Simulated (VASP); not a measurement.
Te2Pt, 3 atoms in the cell. The structure is cubic, space group Fm-3m (No. 225). The conventional cell has a = 6.699 Å, b = 6.699 Å, c = 6.699 Å, α = 90.00°, β = 90.00°, γ = 90.00°. Pt (site symmetry m-3m) is surrounded by 8 Te at 2.90 Å. Around Te (site symmetry -43m) lie 4 Pt at 2.90 Å. Measurements of this composition are mostly on another form, of space group No. 164.

| Item | Value |
| --- | --- |
| Program | VASP 6.6.1 |
| Task | single point |
| Functional | PBEsol |
| Potentials or basis | VASP PAW PBE potentials, release 64 (Pt, Te) |
| Cutoff | 520 eV |
| k mesh | 5 × 5 × 5 |
| Occupations | gaussian, width 0.05 eV |
| Spin | collinear spin, ferromagnetic start |
| Starting moments | [0.5, 0.0, 0.0] μB |
| Hubbard terms | Pt d U = 8 eV |
| Further INCAR settings | ALGO = Normal; EDIFF = 1e-07 |

Potentials or basis: VASP PAW PBE potentials, release 64 (Pt, Te).

Command:

```bash
$ cat potpaw_PBE.64/Pt/POTCAR potpaw_PBE.64/Te/POTCAR > POTCAR
$ mpirun -np 1 vasp_std > vasp.out
```

Hardware: 1 thread of Intel(R) Xeon(R) Platinum 8488C (Sapphire Rapids), with other jobs on the host.

Question: How long does it take, and how much memory?

Answer: It took 36 s on 1 thread of Intel(R) Xeon(R) Platinum 8488C (Sapphire Rapids), with other jobs on the host, peak memory 0.23 GiB. Counts: scf iterations 15, k points 10.
